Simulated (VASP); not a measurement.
# SiC (Fm-3m) in VASP: reference runs

Aim: a first look at SiC with PBE, on the cell as given.

Program: VASP 6.6.1. These are calculated values, not measurements. Logs are shortened: lines on timing, memory, paths and dates and some standing lists are left out, and cuts for length are marked.

### 1 The structure

Symmetry: Fm-3m, No. 225, cubic system. Conventional cell: a = 4.835 Å, b = 4.835 Å, c = 4.835 Å, α = 90.00°, β = 90.00°, γ = 90.00°. Si (site symmetry m-3m) is surrounded by 6 C at 2.42 Å. Around C (site symmetry m-3m) lie 6 Si at 2.42 Å.

The cell was built by a generator and needn't be a form met in nature.

### 2 Single point, PBE

Contents of INCAR:

```
PREC = Accurate
ENCUT = 520
EDIFF = 1E-7
ISMEAR = -1
SIGMA = 0.05
LREAL = False
LASPH = True
NELM = 60
ALGO = Normal
ISIF = 2
LWAVE = False
LCHARG = False
GGA = PE
NBANDS = 11
```

Contents of KPOINTS:

```
regular mesh
0
Gamma
  10 10 10
```

Contents of POSCAR:

```
SiC
1.0
    0.0000000000      2.4175119100      2.4175119100
    2.4175119100      0.0000000000      2.4175119100
    2.4175119100      2.4175119100      0.0000000000
Si C
1 1
Direct
    0.0000000000      0.0000000000      0.0000000000
    0.5000000000      0.5000000000      0.5000000000
```

Potentials or basis: VASP PAW PBE potentials, release 64 (Si, C).

Launch:

```console
$ cat potpaw_PBE.64/Si/POTCAR potpaw_PBE.64/C/POTCAR > POTCAR
$ mpirun -np 1 vasp_std > vasp.out
```

OUTCAR:

```text
PREC = Accurate
   ENCUT = 520
   EDIFF = 1E-7
   ISMEAR = -1
   LREAL = False
   LASPH = True
   NELM = 60
   ISIF = 2
   GGA = PE

 ion  position               nearest neighbor table
   1  0.000  0.000  0.000-   2 2.42   2 2.42   2 2.42   2 2.42   2 2.42   2 2.42
   2  0.500  0.500  0.500-   1 2.42   1 2.42   1 2.42   1 2.42   1 2.42   1 2.42

  LATTYP: Found a face centered cubic cell.
 ALAT       =     4.8350238200

  Lattice vectors:

 A1 = (   0.0000000000,   2.4175119100,   2.4175119100)
 A2 = (   2.4175119100,   0.0000000000,   2.4175119100)
 A3 = (   2.4175119100,   2.4175119100,   0.0000000000)

Analysis of symmetry for initial positions (statically):
=====================================================================
 Subroutine PRICEL returns:
 Original cell was already a primitive cell.

 Routine SETGRP: Setting up the symmetry group for a
 face centered cubic supercell.

 Subroutine GETGRP returns: Found 48 space group operations
 (whereof 48 operations were pure point group operations)
 out of a pool of 48 trial point group operations.

The static configuration has the point symmetry O_h .

Analysis of symmetry for dynamics (positions and initial velocities):
=====================================================================
 Subroutine PRICEL returns:
 Original cell was already a primitive cell.

 Routine SETGRP: Setting up the symmetry group for a
 face centered cubic supercell.

 Subroutine GETGRP returns: Found 48 space group operations
 (whereof 48 operations were pure point group operations)
 out of a pool of 48 trial point group operations.

The dynamic configuration has the point symmetry O_h .

 Subroutine INISYM returns: Found 48 space group operations
 (whereof 48 operations are pure point group operations),
 and found     1 'primitive' translations

----------------------------------------------------------------------------------------

                                     Primitive cell

  volume of cell :      28.2576

  direct lattice vectors                    reciprocal lattice vectors
     0.000000000  2.417511910  2.417511910    -0.206824214  0.206824214  0.206824214
     2.417511910  0.000000000  2.417511910     0.206824214 -0.206824214  0.206824214
     2.417511910  2.417511910  0.000000000     0.206824214  0.206824214 -0.206824214

  length of vectors
     3.418878130  3.418878130  3.418878130     0.358230046  0.358230046  0.358230046

  position of ions in fractional coordinates (direct lattice)
     0.000000000  0.000000000  0.000000000
     0.500000000  0.500000000  0.500000000

  ion indices of the primitive-cell ions
   primitive index   ion index
                 1           1
                 2           2

----------------------------------------------------------------------------------------

 KPOINTS: regular mesh

Automatic generation of k-mesh.
 Grid dimensions read from file:
 generate k-points for:   10   10   10

 Generating k-lattice:

  Cartesian coordinates                     Fractional coordinates (reciprocal lattice)
    -0.020682421  0.020682421  0.020682421     0.100000000  0.000000000  0.000000000
     0.020682421 -0.020682421  0.020682421     0.000000000  0.100000000  0.000000000
     0.020682421  0.020682421 -0.020682421     0.000000000  0.000000000  0.100000000

  Length of vectors
     0.035823005  0.035823005  0.035823005

  Shift w.r.t. Gamma in fractional coordinates (k-lattice)
     0.000000000  0.000000000  0.000000000

 Subroutine IBZKPT returns following result:
 ===========================================

 Found     47 irreducible k-points:

 Following reciprocal coordinates:
            Coordinates               Weight
  0.000000  0.000000  0.000000      1.000000
  0.100000  0.000000  0.000000      8.000000
  0.200000  0.000000  0.000000      8.000000
  0.300000  0.000000  0.000000      8.000000
  0.400000  0.000000  0.000000      8.000000
  0.500000  0.000000  0.000000      4.000000
[... 16 lines left out ...]
  0.300000  0.300000  0.000000      6.000000
  0.400000  0.300000  0.000000     24.000000
 [... further k-points ...]
   k-points           NKPTS =     47   k-points in BZ     NKDIM =     47   number of bands    NBANDS=     11
   number of dos      NEDOS =    301   number of ions     NIONS =      2
   total plane-waves  NPLWV =  21952
   dimension x,y,z NGX =    28 NGY =   28 NGZ =   28
   dimension x,y,z NGXF=    56 NGYF=   56 NGZF=   56
   ions per type =               1   1
   NGX,Y,Z   is equivalent  to a cutoff of  13.62, 13.62, 13.62 a.u.
   NGXF,Y,Z  is equivalent  to a cutoff of  27.23, 27.23, 27.23 a.u.
 SYSTEM =  unknown system
   PREC   = accura    normal or accurate (medium, high low for compatibility)
   ISTART =      0    job   : 0-new  1-cont  2-samecut
   ICHARG =      2    charge: 1-file 2-atom 10-const
   ISPIN  =      1    spin polarized calculation?
   LNONCOLLINEAR =      F non collinear calculations
   LSORBIT =      F    spin-orbit coupling
   LASPH  =      T    aspherical Exc in radial PAW
   ENCUT  =  520.0 eV  38.22 Ry    6.18 a.u.   6.36  6.36  6.36*2*pi/ulx,y,z
   NELM   =     60;   NELMIN=  2; NELMDL= -5     # of ELM steps
   EDIFF  = 0.1E-06   stopping-criterion for ELM
   LREAL  =      F    real-space projection
   EDIFFG = 0.1E-05   stopping-criterion for IOM
   NSW    =      0    number of steps for IOM
   IBRION =     -1    ionic relax: 0-MD 1-quasi-New 2-CG
   NFREE  =      0    steps in history (QN), initial steepest desc. (CG)
   ISIF   =      2    stress and relaxation
   ISYM   =      2    0-nonsym 1-usesym 2-fastsym
   POTIM  = 0.5000    time-step for ionic-motion
   TEBEG  =    0.0;   TEEND  =   0.0 temperature during run
   PSTRESS=    0.0 pullay stress
   NELECT =       8.0000    total number of electrons
   NUPDOWN=      -1.0000    fix difference up-down
   EMIN   =  10.00;   EMAX   =-10.00  energy-range for DOS
   EFERMI =   0.00;   METHOD = LEGACY
   ISMEAR =    -1;   SIGMA  =   0.05  broadening in eV -4-tet -1-fermi 0-gaus
   EFERMI_NEDOS =   21; number of points for ismear=-14 and -15
   IALGO  =     38    algorithm
   IMIX   =      4    mixing-type and parameters
     AMIX     =   0.40;   BMIX     =  1.00
     AMIX_MAG =   1.60;   BMIX_MAG =  1.00
  volume/ion in A,a.u.               =      14.13        95.35
  Fermi-wavevector in a.u.,A,eV,Ry     =   1.074961  2.031383 15.722104  1.155542
  Thomas-Fermi vector in A             =   2.210804
   LORBIT       =      0    0 simple, 1 ext, 2 COOP (PROOUT), +10 PAW based schemes
   GGA     = PE    functional components
   LHFCALC =     F    Hartree Fock is set to
   AEXX    =    0.0000 exact exchange contribution
   IVDW    =     0    specifies the selected vdW correction
   LEPSILON=     F    determine dielectric tensor
   LRPA    =     F    only Hartree local field effects (RPA)
 non-spin polarized calculation
  energy-cutoff  :      520.00
  volume of cell :       28.26
 maximum number of plane-waves:       778
 NGX is ok and might be reduce to    28
   NGX = 13   NGY = 13   NGZ = 13

 number of electron       8.0000000 magnetization

 Free energy of the ion-electron system (eV)
  ---------------------------------------------------
  ext. energy  EPLUGINS =         0.00000000
  ---------------------------------------------------
  free energy    TOTEN  =       -11.32558895 eV

  energy without entropy =      -11.31847366  energy(sigma->0) =      -11.32203131

 E-fermi :   5.4523     XC(G=0): -10.4306

 val. band max:        5.4028906878   @ k =  -0.4000   0.1000   0.0000
 cond. band min:       5.4686726561   @ k =   0.3000   0.0000   0.0000
 fundamental gap:      0.0657819683
 Fermi energy:         5.4522889149

 k-point     1 :       0.0000    0.0000    0.0000
  band No.  band energies     occupation
      1      -7.6892      2.00000
      2       5.5913      0.11675
      3       5.5913      0.11675
      4       5.5913      0.11675
      5       5.7278      0.00805
      6      13.0525      0.00000
      7      13.0525      0.00000
      8      13.0525      0.00000
      9      14.2588      0.00000
     10      14.2588      0.00000
     11      14.2588      0.00000

 k-point     2 :       0.1000    0.0000    0.0000
  band No.  band energies     occupation
      1      -7.5264      2.00000
      2       3.9637      2.00000
      3       5.5618      0.20134
      4       5.5618      0.20134
      5       6.9996      0.00000
      6      12.3408      0.00000
      7      12.3408      0.00000
      8      12.4470      0.00000
      9      14.3835      0.00000
     10      14.6414      0.00000
     11      14.6414      0.00000

 k-point     3 :       0.2000    0.0000    0.0000
  band No.  band energies     occupation
      1      -7.0427      2.00000
      2       2.0678      2.00000
      3       5.5030      0.53221
      4       5.5030      0.53221
      5       7.8660      0.00000
      6      11.1087      0.00000
      7      11.1087      0.00000
      8      11.5207      0.00000
      9      14.6273      0.00000
     10      15.6184      0.00000
     11      15.6184      0.00000

 k-point     4 :       0.3000    0.0000    0.0000
  band No.  band energies     occupation
      1      -6.2568      2.00000
      2       0.1455      2.00000
      3       5.4687      0.83761
      4       5.4687      0.83761
      5       8.2863      0.00000
      6      10.0127      0.00000
      7      10.0127      0.00000
      8      10.7548      0.00000
      9      15.2461      0.00000
     10      17.0600      0.00000
     11      17.0600      0.00000
[... 239 lines left out ...]
 k-point    22 :      -0.2000    0.2000    0.0000
  band No.  band energies     occupation
      1      -6.0028      2.00000
      2       0.4802      2.00000
      3       3.1673      2.00000
      4       5.7727      0.00329
      5       8.7108      0.00000
      6       9.5513      0.00000
      7       9.5538      0.00000
      8      12.6265      0.00000
      9      15.6818      0.00000
     10      16.1900      0.00000
     11      18.6302      0.00000

 k-point    23 :       0.3000    0.3000    0.0000
  band No.  band energies     occupation
      1      -5.8166      2.00000
      2       1.5228      2.00000
      3       3.7725      2.00000
      4       3.7725      2.00000
      5       4.7337      2.00000
      6      10.9073      0.00000
      7      12.0665      0.00000
      8      13.5204      0.00000
      9      13.5204      0.00000
     10      19.2388      0.00000
     11      20.2928      0.00000

 k-point    24 :       0.4000    0.3000    0.0000
  band No.  band energies     occupation
      1      -5.1115      2.00000
      2       0.6494      2.00000
      3       2.8211      2.00000
      4       3.5812      2.00000
      5       4.5172      2.00000
      6      10.9243      0.00000
      7      12.7554      0.00000
      8      13.2644      0.00000
      9      13.7570      0.00000
     10      20.1819      0.00000
     11      21.0060      0.00000

 [... further k-points ...]

------------------------ aborting loop because EDIFF is reached ----------------------------------------

  FORCE on cell =-STRESS in cart. coord.  units (eV):
  Direction    XX          YY          ZZ          XY          YZ          ZX
  --------------------------------------------------------------------------------------
  -------------------------------------------------------------------------------------
  Total       -6.7499308     -6.7499308     -6.7499308     -0.0000000     -0.0000000     -0.0000000
  in kB     -382.7137303   -382.7137303   -382.7137303     -0.0000000     -0.0000000     -0.0000000
  external PRESSURE =    -382.7137303 kB  Pullay stress =       0.0000000 kB

 VOLUME and BASIS-vectors are now :
 -----------------------------------------------------------------------------
  energy-cutoff  :      520.00
  volume of cell :       28.26
      direct lattice vectors                 reciprocal lattice vectors
     0.000000000  2.417511910  2.417511910    -0.206824214  0.206824214  0.206824214
     2.417511910  0.000000000  2.417511910     0.206824214 -0.206824214  0.206824214
     2.417511910  2.417511910  0.000000000     0.206824214  0.206824214 -0.206824214

 POSITION                                       TOTAL-FORCE (eV/Angst)
 -----------------------------------------------------------------------------------
      0.00000      0.00000      0.00000         0.000000      0.000000     -0.000000
      2.41751      2.41751      2.41751        -0.000000     -0.000000      0.000000
 -----------------------------------------------------------------------------------
    total drift:                                0.000000      0.000000      0.000000

  FREE ENERGIE OF THE ION-ELECTRON SYSTEM (eV)
  ---------------------------------------------------
  free  energy   TOTEN  =       -11.3255889547 eV

  energy  without entropy=      -11.3184736615  energy(sigma->0) =      -11.32203131
```

Run time: 9.3 s. Hardware: 1 thread of Intel Xeon Platinum 8488C (Sapphire Rapids), shared host; peak memory 0.15 GiB.

What came out:

```
Free energy            : -11.3256 eV
Pressure               : -38.3 GPa
Band gap on the k mesh : none (metal or under the smearing width)
```

Caveat: the pressure on the cell as given is tens of GPa.
